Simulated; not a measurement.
## La2Sc4O9 (B-type sites, C2/m) by several functionals

All numbers come from a plane-wave code. No magnetic order. The prototype was imposed, so other structures may be more stable.

The cell is La2Sc4O9 on the sites of the B-type structure (relaxed group C2/m); cell and atoms were relaxed with r2SCAN. It is monoclinic, C2/m (No. 12); conventional cell a = 14.509 Å, b = 3.311 Å, c = 8.521 Å, β = 104.4°, 13.22 Å³ an atom. Sc has 6 O at 2.03–2.40 Å; Sc has 6 O at 2.03–2.36 Å; La has 7 O at 2.35–2.80 Å; O has 3 Sc at 2.08–2.40 Å and 2 La at 2.46 Å; O has 1 Sc at 2.03 Å and 3 La at 2.35–2.44 Å; O has 2 Sc at 2.03 Å and 1 La at 2.36 Å; O has 4 Sc at 2.12–2.15 Å; O has 4 Sc at 2.36 Å and 2 La at 2.80 Å.

```
Sc La O
1.0
     7.25123   -1.65537   -0.22544
     7.25123    1.65537   -0.22544
    -1.85538    0.00000    8.31637
Sc La O
4 2 9
Direct
  0.61400 0.61400 0.49634
  0.38600 0.38600 0.50366
  0.02705 0.02705 0.81832
  0.97295 0.97295 0.18168
  0.69443 0.69443 0.15429
  0.30557 0.30557 0.84571
  0.11788 0.11788 0.29380
  0.83609 0.83609 0.04843
  0.82027 0.82027 0.39044
  0.47314 0.47314 0.33719
  0.52686 0.52686 0.66281
  0.50000 0.50000 0.00000
  0.16391 0.16391 0.95157
  0.17973 0.17973 0.60956
  0.88212 0.88212 0.70620
```

Band edges at fixed r2SCAN geometry:

| level | k mesh | gap (eV) | kind | edges | least direct gap (eV) |
| --- | --- | --- | --- | --- | --- |
| PBE | 8×8×4 | 3.28 | indirect | Γ–C (0.30) → Y₂ | 3.43 |
| PBE+SOC | 8×8×4 | 3.28 | indirect | Γ–C (0.28) → Y₂ | 3.43 |
| r2SCAN | 8×8×4 | 3.74 | indirect | Γ–C (0.28) → Y₂ | 3.89 |
| HSE06 | 4×4×2 | 4.80 | indirect | Γ–C (0.28) → Y₂ | 5.00 |
| PBE0 | 4×4×2 | 5.56 | indirect | Γ–C (0.28) → Y₂ | 5.76 |

PBE: smearing of 0.02 eV; the others have fixed occupations.
Wave cutoffs: 420 eV, 500 eV (r2SCAN).
Points off the special ones are mesh points or PBE's searched band edges, reused at the other levels.

With HSE06 the valence top lies at Γ–C (0.28 of the way from Γ) and the conduction bottom at Y₂, 4.80 eV higher; the smallest vertical gap, at Y₂, is 5.00 eV. Spin-orbit coupling changes the PBE gap by -0.003 eV, to 3.28 eV.

r2SCAN covers 30 % of the step from PBE to HSE06. For gaps to 0.1 eV, spin-orbit coupling (up to 0.01 eV here) can be left out. Among these functionals the gap stays indirect.

Only the levels marked +SOC include spin-orbit coupling.

The meshes of the hybrids are coarse, so their gaps aren't converged to the digits shown.

Cost: 7 timed runs behind this (inputs of 15 atoms) took 24 s to 2 min of wall time each (median 99 s), on one NVIDIA H100 GPU, with 2 threads of AMD EPYC 7R13 (Zen 3). Among them: r2SCAN single point, 24 s; PBE band structure, 46 s; PBE relaxation, 99 s; PBE0 single point, 1.7 min; r2SCAN relaxation, 1.9 min; HSE06 single point, 2 min. This isn't a like-for-like benchmark. The hosts were shared, and the program was a development build.
